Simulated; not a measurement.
Level of theory: DFT PBE, scalar-relativistic, plane waves, PAW. Settings: cutoff 420 eV, Γ-centred meshes spaced at most about 0.3 Å⁻¹, and about 0.25 Å⁻¹ or finer for metals (2π included), Gaussian smearing. No spin polarisation.

Each guess is relaxed in cell and atoms at zero pressure, on a coarse mesh first where it starts far from rest and then on a converged one. The steps can't lower the symmetry of the start, but it can rise. Energies are static (0 K, no zero-point motion).

Two unrelaxed guesses for Y2Ta2F:

Guess 1.

```cif
data_structure
_symmetry_space_group_name_H-M 'I4/mmm'
_symmetry_Int_Tables_number 139
_cell_length_a 4.1145
_cell_length_b 4.1145
_cell_length_c 10.3081
_cell_angle_alpha 90.000
_cell_angle_beta 90.000
_cell_angle_gamma 90.000
_cell_volume 174.51
loop_
_atom_site_label
_atom_site_type_symbol
_atom_site_symmetry_multiplicity
_atom_site_Wyckoff_symbol
_atom_site_fract_x
_atom_site_fract_y
_atom_site_fract_z
_atom_site_occupancy
Y1 Y 4 d 0.00000 0.50000 0.25000 1
Ta1 Ta 4 e 0.00000 0.00000 0.37800 1
F1 F 2 a 0.00000 0.00000 0.00000 1
```

Guess 2.

```cif
data_structure
_symmetry_space_group_name_H-M 'Cmmm'
_symmetry_Int_Tables_number 65
_cell_length_a 5.1964
_cell_length_b 5.3664
_cell_length_c 12.1639
_cell_angle_alpha 90.000
_cell_angle_beta 90.000
_cell_angle_gamma 90.000
_cell_volume 339.20
loop_
_atom_site_label
_atom_site_type_symbol
_atom_site_symmetry_multiplicity
_atom_site_Wyckoff_symbol
_atom_site_fract_x
_atom_site_fract_y
_atom_site_fract_z
_atom_site_occupancy
Y1 Y 4 e 0.25000 0.75000 0.00000 1
Ta1 Ta 4 l 0.50000 0.00000 0.12882 1
F1 F 2 c 0.50000 0.00000 0.50000 1
```

Task: Where do they end, and which end is lower?

Result: Guess 1 ends lower, by 132 meV/atom. Guess 1: I4/mmm at 17.5 Å³/atom → I4/mmm at 24.2 Å³/atom; Guess 2: Cmmm at 33.9 Å³/atom → P4/mmm at 41.1 Å³/atom. Counting Ta or Y atoms around F (for each partner element, those within 1.25 times its shortest distance or 1.15 times the sum of covalent radii, where it is the nearest in units of that sum or under 1.3), the end of guess 1 and the end of guess 2 both have F 2. End of guess 1. Conventional cell: a = 5.880 Å, c = 6.987 Å. Y is surrounded by 4 Ta at 2.96 Å, 4 F at 3.42 Å, 2 Y at 3.49 Å and 4 Y at 4.16 Å; around Ta lie 1 F at 2.12 Å, 1 Ta at 2.76 Å and 4 Y at 2.96 Å; around F lie 2 Ta at 2.12 Å and 8 Y at 3.42 Å. End of guess 2. Conventional cell: a = 5.470 Å, c = 6.874 Å. Y has 4 Ta at 3.04 Å and 4 Y at 3.87 Å; around Ta lie 1 F at 2.11 Å, 1 Ta at 2.65 Å and 4 Y at 3.04 Å; F is surrounded by 2 Ta at 2.11 Å.

Ends held by symmetry can be saddle points. Neither end is the lowest form computed: that has space group P-6m2 (No. 187) and lies 181 meV/atom below the better end. Even the lowest of the cells shown lies +0.42 eV/atom against the elements. These runs have no spin–orbit coupling, which can matter for Ta. A magnetic state wasn't ruled out in cells without spin, among them I4/mmm, P4/mmm. Some types were kept out of the candidates beforehand, so the set may lack a known form.
